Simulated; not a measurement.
**What a trial cell of Al2Te relaxes into**

Computed with an electronic-structure code, DFT PBE, scalar-relativistic, plane waves, PAW. Cutoff 420 eV, Γ-centred k mesh, Gaussian smearing, no spin polarisation in the final step.

Al2Te was placed on the MoSi2 (C11b) structure type (I4/mmm, No. 139), with Te in place of Mo, Al in place of Si, at a guessed volume.

```yaml
crystal:
  lattice:
    - [-1.83602, 1.83602, 4.50398]
    - [1.83602, -1.83602, 4.50398]
    - [1.83602, 1.83602, -4.50398]
  atoms:
    - { symbol: Al, position: [0.66500, 0.66500, 0.00000] }
    - { symbol: Al, position: [0.33500, 0.33500, 0.00000] }
    - { symbol: Te, position: [0.00000, 0.00000, 0.00000] }
```

Steps on the 6×6×6 mesh (3 atoms). 5 of 5 steps are shown, and the free energy counts from the last. Trial steps that were taken back and renewals of the plane-wave basis can be among the rows.

```csv
step,ΔF (meV/atom),V (Å³/atom),P (GPa),largest force component (eV/Å)
1,25.6,20.24,4.07,0.362
2,2.3,22.16,-0.84,0.041
3,1.0,21.85,-0.24,0.040
4,0.4,21.64,0.01,0.020
5,0.0,21.64,0.03,0.021
```

Steps on the 18×18×18 mesh (3 atoms). 7 of 7 steps are shown, and the free energy counts from the last.

```tsv
step	ΔF (meV/atom)	V (Å³/atom)	P (GPa)	largest force component (eV/Å)
1	20.6	21.64	-0.16	0.028
2	4.6	21.45	-0.11	0.046
3	6.6	21.00	1.03	0.205
4	0.5	21.50	-0.36	0.009
5	0.3	21.16	0.48	0.006
6	0.1	21.36	-0.03	0.002
7	0.0	21.36	-0.03	0.002
```

A final relaxation ran on a 18×18×18 mesh. The relaxed crystal, I4/mmm (No. 139):

```
Al Te
1.0
    -1.81314    1.81314    4.87245
     1.81314   -1.81314    4.87245
     1.81314    1.81314   -4.87245
Al Te
2 1
Direct
  0.67626 0.67626 0.00000
  0.32374 0.32374 0.00000
  0.00000 0.00000 0.00000
```

```
Volume per atom          : 21.36 Å³
Density                  : 4.71 g/cm³
Energy over the elements : 0.17 eV/atom
Gap on the 18×18×18 mesh : 0 eV (a metal)
```

The zero of energy is the elements' standard structures at the same level; no fitted shifts are applied.

The final run used a 18×18×18 mesh on its 3-atom cell and 0.10 eV smearing. For metals, differences of a few meV/atom aren't resolved. Spin–orbit coupling is left out.

A structure relaxed within its symmetry needn't be a true minimum.

Cost: 3 runs of about 2.8 core-minutes in all, on Intel Xeon 6975P-C (Granite Rapids) (shared hosts).